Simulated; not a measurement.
Input

```yaml
crystal:
  lattice:
    - [4.396052895, 0.0, 0.0]
    - [0.0, 4.396052895, 0.0]
    - [0.0, 0.0, 4.396052895]
  atoms:
    - { symbol: Ni, position: [0.0, 1.0, 1.0], spin: 0.602 }
    - { symbol: Ni, position: [0.5, 0.5, 0.5], spin: 0.602 }
    - { symbol: Ni, position: [0.25, 1.0, 0.5], spin: 0.591 }
    - { symbol: Ni, position: [0.75, 0.0, 0.5], spin: 0.591 }
    - { symbol: Ni, position: [0.5, 0.25, 0.0], spin: 0.591 }
    - { symbol: Ni, position: [0.5, 0.75, 0.0], spin: 0.591 }
    - { symbol: Ni, position: [0.0, 0.5, 0.25], spin: 0.591 }
    - { symbol: Ni, position: [1.0, 0.5, 0.75], spin: 0.591 }
hamiltonian:
  xc: pbesol
  pseudopotentials:
    kind: paw
    paw:
      Ni: "pseudopotentials/Ni.paw"
basis:
  ecutwfc: 420
  fft_grid_basis: typed
kpoints:
  mp_grid: { grid: [8, 8, 8], shift: [0, 0, 0] }
magnetization:
  spin_polarized: true
scf:
  occupations: { method: fermi_dirac, width: 0.05 }
```

Terminal output

```
Warning: the record states the generating functional pbe (its physics header spells it `PBE`), which answers neither for hamiltonian.xc's functional nor for the pbesol family's — results may be inconsistent (PPs are generated against a specific XC)
Engine: dft, aarch64-unknown-linux-gnu
Pseudopotentials: kind: paw
Pseudopotential: Ni, paw, valence charge 18, recommended cutoff 420 eV (normal) 
Functional definition: PBEsol
  exchange = pbesol_x
  correlation = pbesol_c
Crystal: 8 atoms, lattice volume = 84.955 Å³
Basis set: ecut = 420 eV, 1647 PW (Γ)
Bands: 90, of which v1, the nominal top of the filled ones, is band 72 counted from 1 (71 counted from 0)
Symmetry: 48 space group operations
Space group: Pm-3n (ITA 223), of the structure as read, at distance tolerance 4.4e-5 Å
Magnetic group: BNS 223.104 (UNI 1606), of the structure as read, at distance tolerance 4.4e-5 Å
k-points: 35 of 512
Non-local potential: Ni, projectors of the file, l = 0: 3, l = 1: 2, l = 2: 3, l = 3: 1
PAW form: soft (Blöchl's): semilocal exchange-correlation on the pseudo side does not see the compensation charge
PAW frozen core: Ni, regenerated for the run's functional, and the local potential with it (the file was generated under x = pbe(κ = 0.804, μ = 0.2195149727645171), c = pbe(β = 0.06672455060314922))
PAW one-centre angular grid: Ni, 590 points (default); XC on 64 Gauss nodes
Initial density: superposition of atomic densities (chi_scale 0.1, normalization cell)
Starting moments: Σ|m| = 4.75 μB on 8 of 8 sites
Initial wavefunctions: pseudopotential atomic-orbital guess
Functional: x = pbesol(κ = 0.804, μ = 0.12345679012345678), c = pbesol(β = 0.046)
SCF iter   1: F=—  HF=-46432.039685 eV  |F-HF|=—  |Δ(HF+E_count)|=         —  Δρ=9.60e-2 (↑1.58e-2 ↓9.60e-2)  dr2=5.67e0  dr2_m=1.49e0  M=6.061 μB ∫|m|=6.338 μB  β_m=0.30  ethr=3.10e-3  ⟨swp⟩=4.9  Hψ=19300  notcnv=0  defer=240
Mixer restart at iter 1: flushing history
spin=Collinear: Kerker preconditioning applied to the charge; magnetization (m = ρ↑ − ρ↓) channel mixes plain (no charge-response kernel on spin).
SCF iter   2: F=—  HF=-46430.981624 eV  |F-HF|=—  |Δ(HF+E_count)|=    1.06e0  Δρ=2.98e-2 (↑2.98e-2 ↓2.35e-2)  dr2=1.21e-1  dr2_m=4.55e-1  M=5.623 μB ∫|m|=5.982 μB  β_m=0.33  ethr=3.10e-3  ⟨swp⟩=2.3  Hψ=9950  notcnv=0  defer=434
SCF iter   3: F=—  HF=-46433.962977 eV  |F-HF|=—  |Δ(HF+E_count)|=    2.98e0  Δρ=2.55e-2 (↑2.55e-2 ↓9.18e-3)  dr2=2.09e-1  dr2_m=1.54e-1  M=5.464 μB ∫|m|=5.874 μB  β_m=0.64  ethr=8.43e-5  ⟨swp⟩=2.7  Hψ=10805  notcnv=0  defer=446
SCF iter   4: F=—  HF=-46438.287556 eV  |F-HF|=—  |Δ(HF+E_count)|=    4.32e0  Δρ=2.59e-2 (↑1.17e-2 ↓2.59e-2)  dr2=7.07e-1  dr2_m=4.89e-2  M=4.871 μB ∫|m|=5.392 μB  β_m=0.82  ethr=8.43e-5  ⟨swp⟩=3.0  Hψ=12743  notcnv=0  defer=446
SCF iter   5: F=—  HF=-46438.565560 eV  |F-HF|=—  |Δ(HF+E_count)|=   2.78e-1  Δρ=1.99e-2 (↑1.12e-2 ↓1.99e-2)  dr2=5.00e-1  dr2_m=1.81e-2  M=4.754 μB ∫|m|=5.274 μB  β_m=0.59  ethr=8.43e-5  ⟨swp⟩=2.9  Hψ=12311  notcnv=0  defer=505
SCF iter   6: F=—  HF=-46438.500964 eV  |F-HF|=—  |Δ(HF+E_count)|=   6.46e-2  Δρ=4.90e-3 (↑4.90e-3 ↓4.48e-3)  dr2=4.90e-2  dr2_m=4.90e-4  M=4.788 μB ∫|m|=5.299 μB  β_m=0.67  ethr=8.43e-5  ⟨swp⟩=2.4  Hψ=10258  notcnv=0  defer=556
SCF iter   7: F=—  HF=-46438.627139 eV  |F-HF|=—  |Δ(HF+E_count)|=   1.26e-1  Δρ=1.04e-3 (↑1.04e-3 ↓8.06e-4)  dr2=1.07e-3  dr2_m=1.01e-4  M=4.674 μB ∫|m|=5.202 μB  β_m=0.83  ethr=3.40e-5  ⟨swp⟩=2.1  Hψ=10657  notcnv=0  defer=556
SCF iter   8: F=—  HF=-46438.627564 eV  |F-HF|=—  |Δ(HF+E_count)|=   4.24e-4  Δρ=4.42e-4 (↑2.44e-4 ↓4.42e-4)  dr2=6.66e-5  dr2_m=8.06e-5  M=4.671 μB ∫|m|=5.200 μB  β_m=0.92  ethr=7.45e-7  ⟨swp⟩=2.0  Hψ=9708  notcnv=0  defer=556
SCF iter   9: F=—  HF=-46438.627539 eV  |F-HF|=—  |Δ(HF+E_count)|=   2.50e-5  Δρ=1.77e-4 (↑1.77e-4 ↓1.69e-4)  dr2=5.83e-5  dr2_m=1.98e-7  M=4.669 μB ∫|m|=5.197 μB  β_m=0.93  ethr=4.63e-8  ⟨swp⟩=2.0  Hψ=10009  notcnv=0  defer=556
SCF iter  10: F=—  HF=-46438.627550 eV  |F-HF|=—  |Δ(HF+E_count)|=   1.13e-5  Δρ=3.91e-5 (↑3.91e-5 ↓3.71e-5)  dr2=2.87e-6  dr2_m=2.41e-8  M=4.669 μB ∫|m|=5.197 μB  β_m=0.97  ethr=4.05e-8  ⟨swp⟩=2.0  Hψ=8506  notcnv=0  defer=556
SCF iter  11: F=—  HF=-46438.627550 eV  |F-HF|=—  |Δ(HF+E_count)|=   3.40e-8  Δρ=1.21e-5 (↑7.05e-6 ↓1.21e-5)  dr2=2.11e-7  dr2_m=9.50e-9  M=4.669 μB ∫|m|=5.197 μB  β_m=0.96  ethr=1.99e-9  ⟨swp⟩=2.0  Hψ=9799  notcnv=0  defer=556
SCF iter  12: F=—  HF=-46438.627550 eV  |F-HF|=—  |Δ(HF+E_count)|=   2.91e-8  Δρ=8.63e-7 (↑5.28e-7 ↓8.63e-7)  dr2=6.70e-10  dr2_m=5.58e-11  M=4.669 μB ∫|m|=5.197 μB  β_m=0.87  ethr=1.47e-10  ⟨swp⟩=2.2  Hψ=10583  notcnv=0  defer=556
SCF iter  13: F=—  HF=-46438.627550 eV  |F-HF|=—  |Δ(HF+E_count)|=  9.60e-10  Δρ=3.08e-6 (↑7.12e-7 ↓3.08e-6)  dr2=8.56e-9  dr2_m=1.15e-9  M=4.669 μB ∫|m|=5.197 μB  β_m=0.87  ethr=1.00e-12  ⟨swp⟩=2.0  Hψ=11493  notcnv=0  defer=556
SCF iter  14: F=-46438.627550 eV  HF=-46438.627550 eV  |F-HF|=1.78e-8  |Δ(HF+E_count)|=   1.34e-9  Δρ=4.15e-6 (↑1.06e-6 ↓4.15e-6)  dr2=1.89e-8  dr2_m=1.94e-9  M=4.669 μB ∫|m|=5.197 μB  ethr=1.00e-12  ⟨swp⟩=1.1  Hψ=17934  notcnv=0
SCF 1 converged in 14 iterations: F = -46438.627550 eV  dr2 = 1.89e-8
SCF converged after 14 iterations
Magnetization: 4.6694 μB (74.3347 up, 69.6653 down)
Absolute magnetization: 5.2026 μB (∫|ρ↑−ρ↓|, with the PAW one-centre terms)
Spin contamination: 0.0337 ħ² per cell (⟨S²⟩ above its minimum at these occupations)
Per-site moments (μB) at R_I (Å): [(0.620406691710521, 1.0137056640464268), (0.620406691710521, 1.0137056640464268), (0.6107918406714109, 0.9066859095937501), (0.610791840671411, 0.9066859095937501), (0.6107918406714111, 0.9066859095937501), (0.6107918406714109, 0.9066859095937501), (0.6107918406714103, 0.9066859095937501), (0.6107918406714107, 0.9066859095937501)]
Free energy (F): -46438.627550 eV
Harris-Foulkes:  -46438.627550 eV  (|F-HF|=1.78e-8)
Internal energy: -46438.483955 eV  (E = F + TS)
E sigma→0 (E₀):  -46438.555753 eV
Entropy (-TS):   -0.143595 eV (-17.949 meV/atom)
Fermi energy:    18.548893 eV
--- Per-component energies (eV) ---
  E_band       = -2209.578846
  E_kinetic    = 2265.757878
  E_local      = -27289.006594  (includes V_loc(G=0)·N_el)
  E_nonlocal   = 5096.291732
  E_hartree    = 11391.204190
  E_xc         = -677.125064
  E_vxc        = -876.360283  (∫ρ·V_xc dr)
  E_paw        = -12760.421487  (= ΣΔE_a)
  E_vpaw       = -4188.667839  (= ΣTr[D̂ρ^β])
  E_aug_tail   = 0.004139  (compensation charges beyond the density's cutoff)
  E_ewald      = -24466.767059
  E_core_change = 1.578311  (= ΣΔE_core)
  E_smearing   = -0.143595  (= −TS)
  E_closure    = -0.000000  (closes the sum)
  Σ components = -46438.627550   (vs F -46438.627550, Δ=0.00e0)
```

Command:

```sh
dft run input.yaml --threads 4 --pin off --max-ram 8192MiB --backend cpu --events-out ev --progress --plain --runs-dir out
```

On 4 threads of Arm Neoverse V1 (shared host) this took about 18 s of wall time and 66 s of CPU time, with 0.74 GiB at the peak.
